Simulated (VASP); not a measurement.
# In2SbAs (R3m) in VASP: a series of runs

Aim: see how the results for In2SbAs move with the level of theory and the settings. Levels: r2SCAN, LDA. Tasks: relaxation of cell and atoms.

Everything below comes from runs of VASP 6.6.1. Logs are shortened: lines on timing, memory, paths and dates and some standing lists are left out, and cuts for length are marked.

**1. The structure**

The structure is trigonal, space group R3m (No. 160). The conventional cell has a = 4.504 Å, b = 4.504 Å, c = 22.067 Å, α = 90.00°, β = 90.00°, γ = 120.00°. In (site symmetry 3m) is surrounded by 3 As at 2.76 Å and 1 Sb at 2.76 Å. In (site symmetry 3m) has 3 Sb at 2.76 Å and 1 As at 2.76 Å as nearest neighbours. Sb (site symmetry 3m) has 4 In at 2.76 Å as nearest neighbours. As (site symmetry 3m) has 4 In at 2.76 Å as nearest neighbours.

The cell comes from a database or a generator and needn't be the stable form of this composition.

**2. Relaxation of cell and atoms, r2SCAN**

File INCAR:

```
PREC     = Accurate       # precision mode
ENCUT    = 600            # plane-wave cutoff, eV
EDIFF    = 1E-6           # SCF threshold, eV
ISMEAR   = 0              # smearing method
SIGMA    = 0.02           # smearing width, eV
LREAL    = False          # projectors in reciprocal space
LASPH    = True           # aspherical terms in the spheres
NELM     = 100            # most SCF steps
ALGO     = Normal         # electronic algorithm
ISIF     = 3              # what is computed and relaxed
LWAVE    = False          # write WAVECAR
LCHARG   = False          # write CHGCAR
METAGGA  = R2SCAN         # meta-GGA
LMIXTAU  = True         
IBRION   = 2              # ionic algorithm
NSW      = 60             # ionic steps
EDIFFG   = -0.01          # ionic threshold
```

File KPOINTS:

```
regular mesh
0
Gamma
  9 9 9
```

File POSCAR:

```
In2SbAs
1.0
    0.0000000000     -3.1850861800     -3.1850861800
   -3.1850861800      0.0000000000     -3.1850861800
    3.1850861800      3.1850861800     -6.3701723700
In Sb As
2 1 1
Direct
    0.6250000000      0.6250000000      0.1250000000
    0.1250000000      0.1250000000      0.6250000000
    0.5000000000      0.5000000000      0.5000000000
    0.0000000000      0.0000000000      0.0000000000
```

Potentials or basis: VASP PAW PBE potentials, release 64 (In_d, Sb, As).

On the command line:

```bash
> cat potpaw_PBE.64/In_d/POTCAR potpaw_PBE.64/Sb/POTCAR potpaw_PBE.64/As/POTCAR > POTCAR
> mpirun -np 1 vasp_std > vasp.out
```

OUTCAR:

```text
PREC = Accurate
   ENCUT = 600
   EDIFF = 1E-6
   ISMEAR = 0
   LREAL = False
   LASPH = True
   NELM = 100
   ISIF = 3
   METAGGA = R2SCAN
   IBRION = 2
   NSW = 60
   EDIFFG = -0.01

 ion  position               nearest neighbor table
   1  0.625  0.625  0.125-   4 2.76   4 2.76   4 2.76   3 2.76
   2  0.125  0.125  0.625-   3 2.76   3 2.76   3 2.76   4 2.76
   3  0.500  0.500  0.500-   2 2.76   2 2.76   2 2.76   1 2.76
   4  0.000  0.000  0.000-   1 2.76   1 2.76   1 2.76   2 2.76

  LATTYP: Found a trigonal (rhomboedric) cell.
 ALAT       =     7.8018359319
 COS(alpha) =     0.8333333335

  Lattice vectors:

 A1 = (   3.1850861800,   6.3701723600,  -3.1850861900)
 A2 = (   6.3701723600,   3.1850861800,  -3.1850861900)
 A3 = (   3.1850861800,   3.1850861800,  -6.3701723700)

Analysis of symmetry for initial positions (statically):
=====================================================================
 Subroutine PRICEL returns:
 Original cell was already a primitive cell.

 Routine SETGRP: Setting up the symmetry group for a
 trigonal (rhombohedral) supercell.

 Subroutine GETGRP returns: Found  6 space group operations
 (whereof  6 operations were pure point group operations)
 out of a pool of 12 trial point group operations.

The static configuration has the point symmetry C_3v.

Analysis of symmetry for dynamics (positions and initial velocities):
=====================================================================
 Subroutine PRICEL returns:
 Original cell was already a primitive cell.

 Routine SETGRP: Setting up the symmetry group for a
 trigonal (rhombohedral) supercell.

 Subroutine GETGRP returns: Found  6 space group operations
 (whereof  6 operations were pure point group operations)
 out of a pool of 12 trial point group operations.

The dynamic configuration has the point symmetry C_3v.

 Subroutine INISYM returns: Found  6 space group operations
 (whereof  6 operations are pure point group operations),
 and found     1 'primitive' translations

----------------------------------------------------------------------------------------

                                     Primitive cell

  volume of cell :     129.2479

  direct lattice vectors                    reciprocal lattice vectors
     0.000000000 -3.185086180 -3.185086180     0.078490812 -0.235472436 -0.078490812
    -3.185086180  0.000000000 -3.185086180    -0.235472436  0.078490812 -0.078490812
     3.185086180  3.185086180 -6.370172370     0.078490812  0.078490812 -0.078490812

  length of vectors
     4.504392073  4.504392073  7.801835936     0.260324572  0.260324572  0.135950074

  position of ions in fractional coordinates (direct lattice)
     0.625000000  0.625000000  0.125000000
     0.125000000  0.125000000  0.625000000
     0.500000000  0.500000000  0.500000000
     0.000000000  0.000000000  0.000000000

  ion indices of the primitive-cell ions
   primitive index   ion index
                 1           1
                 2           2
                 3           3
                 4           4

----------------------------------------------------------------------------------------

 KPOINTS: regular mesh

Automatic generation of k-mesh.
 Grid dimensions read from file:
 generate k-points for:    9    9    9

 Generating k-lattice:

  Cartesian coordinates                     Fractional coordinates (reciprocal lattice)
     0.008721201 -0.026163604 -0.008721201     0.111111111  0.000000000 -0.000000000
    -0.026163604  0.008721201 -0.008721201     0.000000000  0.111111111 -0.000000000
     0.008721201  0.008721201 -0.008721201     0.000000000  0.000000000  0.111111111

  Length of vectors
     0.028924952  0.028924952  0.015105564

  Shift w.r.t. Gamma in fractional coordinates (k-lattice)
     0.000000000  0.000000000  0.000000000

 Subroutine IBZKPT returns following result:
 ===========================================

 Found     85 irreducible k-points:

 Following reciprocal coordinates:
            Coordinates               Weight
  0.000000  0.000000  0.000000      1.000000
  0.111111  0.000000 -0.000000      6.000000
  0.222222  0.000000 -0.000000      6.000000
  0.333333  0.000000 -0.000000      6.000000
  0.444444  0.000000 -0.000000      6.000000
  0.111111  0.111111 -0.000000      6.000000
[... 16 lines left out ...]
 -0.333333  0.333333  0.000000      6.000000
  0.444444  0.444444  0.000000      6.000000
 [... further k-points ...]
   k-points           NKPTS =     85   k-points in BZ     NKDIM =     85   number of bands    NBANDS=     22
   number of dos      NEDOS =    301   number of ions     NIONS =      4
   total plane-waves  NPLWV =  82944
   dimension x,y,z NGX =    36 NGY =   36 NGZ =   64
   dimension x,y,z NGXF=    72 NGYF=   72 NGZF=  128
   ions per type =               2   1   1
   NGX,Y,Z   is equivalent  to a cutoff of  13.29, 13.29, 13.64 a.u.
   NGXF,Y,Z  is equivalent  to a cutoff of  26.57, 26.57, 27.27 a.u.
 SYSTEM =  unknown system
   PREC   = accura    normal or accurate (medium, high low for compatibility)
   ISTART =      0    job   : 0-new  1-cont  2-samecut
   ICHARG =      2    charge: 1-file 2-atom 10-const
   ISPIN  =      1    spin polarized calculation?
   LNONCOLLINEAR =      F non collinear calculations
   LSORBIT =      F    spin-orbit coupling
   LASPH  =      T    aspherical Exc in radial PAW
   ENCUT  =  600.0 eV  44.10 Ry    6.64 a.u.   9.00  9.00 15.58*2*pi/ulx,y,z
   NELM   =    100;   NELMIN=  2; NELMDL= -5     # of ELM steps
   EDIFF  = 0.1E-05   stopping-criterion for ELM
   LREAL  =      F    real-space projection
   EDIFFG = -.1E-01   stopping-criterion for IOM
   NSW    =     60    number of steps for IOM
   IBRION =      2    ionic relax: 0-MD 1-quasi-New 2-CG
   NFREE  =      1    steps in history (QN), initial steepest desc. (CG)
   ISIF   =      3    stress and relaxation
   ISYM   =      2    0-nonsym 1-usesym 2-fastsym
   POTIM  = 0.5000    time-step for ionic-motion
   TEBEG  =    0.0;   TEEND  =   0.0 temperature during run
   PSTRESS=    0.0 pullay stress
   NELECT =      36.0000    total number of electrons
   NUPDOWN=      -1.0000    fix difference up-down
   EMIN   =  10.00;   EMAX   =-10.00  energy-range for DOS
   EFERMI =   0.00;   METHOD = LEGACY
   ISMEAR =     0;   SIGMA  =   0.02  broadening in eV -4-tet -1-fermi 0-gaus
   EFERMI_NEDOS =   21; number of points for ismear=-14 and -15
   IALGO  =     38    algorithm
   IMIX   =      4    mixing-type and parameters
     AMIX     =   0.40;   BMIX     =  1.00
     AMIX_MAG =   1.60;   BMIX_MAG =  1.00
  volume/ion in A,a.u.               =      32.31       218.05
  Fermi-wavevector in a.u.,A,eV,Ry     =   1.069140  2.020381 15.552273  1.143060
  Thomas-Fermi vector in A             =   2.204810
   LORBIT       =      0    0 simple, 1 ext, 2 COOP (PROOUT), +10 PAW based schemes
   METAGGA = R2SCAN    functional components
   LHFCALC =     F    Hartree Fock is set to
   AEXX    =    0.0000 exact exchange contribution
   IVDW    =     0    specifies the selected vdW correction
   LEPSILON=     F    determine dielectric tensor
   LRPA    =     F    only Hartree local field effects (RPA)
 conjugate gradient relaxation of ions
 non-spin polarized calculation
 Gauss-broadening in eV      SIGMA  =   0.02
  energy-cutoff  :      600.00
  volume of cell :      129.25
 maximum number of plane-waves:      4344
   NGX = 17   NGY = 17   NGZ = 31

--------------------------------------- Ionic step        1  -------------------------------------------

 number of electron      36.0000006 magnetization

 Free energy of the ion-electron system (eV)
  ---------------------------------------------------
  ext. energy  EPLUGINS =         0.00000000
  ---------------------------------------------------
  free energy    TOTEN  =       -86.61306693 eV

  energy without entropy =      -86.61303334  energy(sigma->0) =      -86.61305014

------------------------ aborting loop because EDIFF is reached ----------------------------------------

  FORCE on cell =-STRESS in cart. coord.  units (eV):
  Direction    XX          YY          ZZ          XY          YZ          ZX
  --------------------------------------------------------------------------------------
  -------------------------------------------------------------------------------------
  Total       -0.2993113     -0.2993113     -0.2993113     -0.0338803      0.0338803      0.0338803
  in kB       -3.7103091     -3.7103091     -3.7103091     -0.4199858      0.4199858      0.4199858
  external PRESSURE =      -3.7103091 kB  Pullay stress =       0.0000000 kB
[... 95 lines left out ...]
  FREE ENERGIE OF THE ION-ELECTRON SYSTEM (eV)
  ---------------------------------------------------
  free  energy   TOTEN  =       -86.7084698579 eV

  energy  without entropy=      -86.7084368878  energy(sigma->0) =      -86.70845337

[... ionic steps 4 to 7 ...]

--------------------------------------- Ionic step        8  -------------------------------------------

 number of electron      35.9999994 magnetization

------------------------ aborting loop because EDIFF is reached ----------------------------------------

  FORCE on cell =-STRESS in cart. coord.  units (eV):
  Direction    XX          YY          ZZ          XY          YZ          ZX
  --------------------------------------------------------------------------------------
  -------------------------------------------------------------------------------------
  Total        0.0076586      0.0076586      0.0076586     -0.0029809      0.0029809      0.0029809
  in kB        0.0963531      0.0963531      0.0963531     -0.0375034      0.0375034      0.0375034
  external PRESSURE =       0.0963531 kB  Pullay stress =       0.0000000 kB
[... 61 lines left out ...]
  energy  without entropy=      -86.7144211761  energy(sigma->0) =      -86.71443801

--------------------------------------- Ionic step       10  -------------------------------------------

 number of electron      35.9999994 magnetization

 Free energy of the ion-electron system (eV)
  ---------------------------------------------------
  ext. energy  EPLUGINS =         0.00000000
  ---------------------------------------------------
  free energy    TOTEN  =       -86.71447178 eV

  energy without entropy =      -86.71443816  energy(sigma->0) =      -86.71445497

 E-fermi :   4.4837     XC(G=0):  -9.2858

 val. band max:        4.4832474071   @ k =   0.0000   0.0000   0.0000
 cond. band min:       4.5692986004   @ k =   0.0000   0.0000   0.1111
 fundamental gap:      0.0860511933
 Fermi energy:         4.4836795788

 k-point     1 :       0.0000    0.0000    0.0000
  band No.  band energies     occupation
      1     -10.8061      2.00000
      2     -10.7376      2.00000
      3     -10.7376      2.00000
      4     -10.6530      2.00000
      5     -10.6530      2.00000
      6     -10.5568      2.00000
[... 574 lines left out ...]
      6     -10.5689      2.00000
[... 14 lines left out ...]
     21       6.3458      0.00000
     22       8.8133      0.00000

 [... further k-points ...]

------------------------ aborting loop because EDIFF is reached ----------------------------------------

  FORCE on cell =-STRESS in cart. coord.  units (eV):
  Direction    XX          YY          ZZ          XY          YZ          ZX
  --------------------------------------------------------------------------------------
  -------------------------------------------------------------------------------------
  Total        0.0010373      0.0010373      0.0010373      0.0068810     -0.0068810     -0.0068810
  in kB        0.0130468      0.0130468      0.0130468      0.0865489     -0.0865489     -0.0865489
  external PRESSURE =       0.0130468 kB  Pullay stress =       0.0000000 kB
[... 19 lines left out ...]
  FREE ENERGIE OF THE ION-ELECTRON SYSTEM (eV)
  ---------------------------------------------------
  free  energy   TOTEN  =       -86.7144717848 eV

  energy  without entropy=      -86.7144381562  energy(sigma->0) =      -86.71445497

 reached required accuracy - stopping structural energy minimisation
```

Run time: 60 min. Hardware: 1 thread of Intel Xeon Platinum 8488C (Sapphire Rapids), shared host; peak memory 0.56 GiB.

What came out:

```
Free energy                            : -86.7145 eV
Relaxed volume                         : 31.85 Å³/atom
Relaxed cell                           : a = 4.482 Å, b = 4.482 Å, c = 7.766 Å, α = 73.23°, β = 73.23°, γ = 60.00°
Space group after relaxing (to 0.05 Å) : R3m (No. 160)
Energy gained by relaxing              : 25.4 meV/atom
Ionic steps                            : 10
Pressure after relaxing                : 0.0 GPa
Largest force after relaxing           : 0.005 eV/Å
Band gap on the k mesh                 : none (metal or under the smearing width)
```

Forces on the atoms (eV/Å):
```
In   0.001  0.001 -0.001
In   0.000  0.000  0.000
Sb   0.002  0.002 -0.002
As  -0.003 -0.003  0.003
```

Step by step:
```tsv
step	energy change (eV)	largest force (eV/Å)	pressure (GPa)	volume (Å³)
1	0.0000	0.9538	-0.37	129.25
2	-0.0691	0.5690	-0.02	127.85
3	-0.0954	0.2179	0.51	126.31
4	-0.0994	0.0894	-0.35	128.35
5	-0.0998	0.1183	-0.16	127.88
6	-0.1012	0.0482	-0.03	127.52
7	-0.1014	0.0161	0.01	127.37
8	-0.1014	0.0132	0.01	127.35
9	-0.1014	0.0133	0.01	127.34
10	-0.1014	0.0048	0.00	127.38
```

Final structure:
```
In Sb As
1.0
     0.00000   -3.16914   -3.16914
    -3.16914    0.00000   -3.16914
     3.17125    3.17125   -6.34040
In Sb As
2 1 1
Direct
  0.62966 0.62966 0.11102
  0.12014 0.12014 0.63959
  0.50054 0.50054 0.49837
  0.99966 0.99966 0.00103
```

Levels at points of the mesh, in eV from the Fermi level:
| k point | band 15 | band 16 | band 17 | band 18 | band 19 | band 20 | band 21 | band 22 |
| --- | --- | --- | --- | --- | --- | --- | --- | --- |
| (0.00, 0.00, 0.00) | -1.34 | -0.58 | -0.23 | 0.00 | 0.00 | 1.23 | 3.50 | 3.50 |

Caveat: the PAW data sets were made with another functional, which shifts forces and pressure a little. The run has no spin-orbit coupling, so splittings on Sb are missing.

(Part 1 of 2 ends here.)
